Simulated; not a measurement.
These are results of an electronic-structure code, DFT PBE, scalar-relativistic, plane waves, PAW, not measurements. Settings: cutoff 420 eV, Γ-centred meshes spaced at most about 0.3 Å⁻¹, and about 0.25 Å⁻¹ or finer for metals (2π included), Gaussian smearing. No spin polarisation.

Energies over the elements count from the elements' standard structures at the same level, with no fitted energy shifts.

Temperature and zero-point effects are left out. Larger cells and other orderings weren't all tried, so the list isn't exhaustive.

A search for Ti3Ge4 gave 6 distinct relaxed structures. Coordination counts Ge atoms around Ti (those within 1.25 times the shortest such distance or 1.15 times the sum of covalent radii, 1.27 where that leaves under three; a slash parts the counts of unlike sites). Cells relaxed within their symmetry can be saddle points.

Q: Which structure of Ti3Ge4 came out lowest?

A: The one with space group I4/mmm (No. 139), reached from: a cell proposed by chemical analogy. It has a = 3.417 Å, c = 19.510 Å, 16.3 Å³/atom, no gap on the mesh. Around Ti on a site of symmetry 4mm lie 1 Ti at 2.74 Å, 9 Ge at 2.77–2.87 Å and 4 Ti at 3.42 Å; Ti on a site of symmetry 4/mmm has 2 Ti at 2.74 Å, 8 Ge at 2.79 Å and 4 Ti at 3.42 Å; Ge on its first site is surrounded by 5 Ge at 2.76–2.82 Å, 5 Ti at 2.80–2.87 Å and 4 Ge at 3.42 Å; around Ge on its second site lie 2 Ge at 2.76–2.78 Å, 8 Ti at 2.77–2.79 Å and 4 Ge at 3.42 Å. Its energy over the elements is −0.33 eV/atom. It lies below the elements, which doesn't yet make it stable against other compounds or structures. An observed structure of this formula, if there is one, may be missing.

```cif
data_structure
_symmetry_space_group_name_H-M 'I4/mmm'
_symmetry_Int_Tables_number 139
_cell_length_a 3.4172
_cell_length_b 3.4172
_cell_length_c 19.5102
_cell_angle_alpha 90.000
_cell_angle_beta 90.000
_cell_angle_gamma 90.000
_cell_volume 227.83
loop_
_atom_site_label
_atom_site_type_symbol
_atom_site_symmetry_multiplicity
_atom_site_Wyckoff_symbol
_atom_site_fract_x
_atom_site_fract_y
_atom_site_fract_z
_atom_site_occupancy
Ti1 Ti 4 e 0.00000 0.00000 0.14055 1
Ti2 Ti 2 a 0.00000 0.00000 0.00000 1
Ge1 Ge 4 e 0.50000 0.50000 0.21260 1
Ge2 Ge 4 e 0.50000 0.50000 0.07136 1
```

Q: How much higher is the I-43d structure with 16.8 Å³/atom and coordination Ti 8 (reached from: a cell proposed by chemical analogy)?

A: 34 meV/atom. It has no gap on its mesh.

Q: How much higher is the Immm structure with 17.2 Å³/atom and coordination Ti 7/8 (reached from: a cell proposed by chemical analogy)?

A: 44 meV/atom. It has no gap on its mesh. It holds Ge–Ge pairs (shortest 2.51 Å).

Some structure types and database cells were kept out of the candidates from the start, so a known form may be missing.
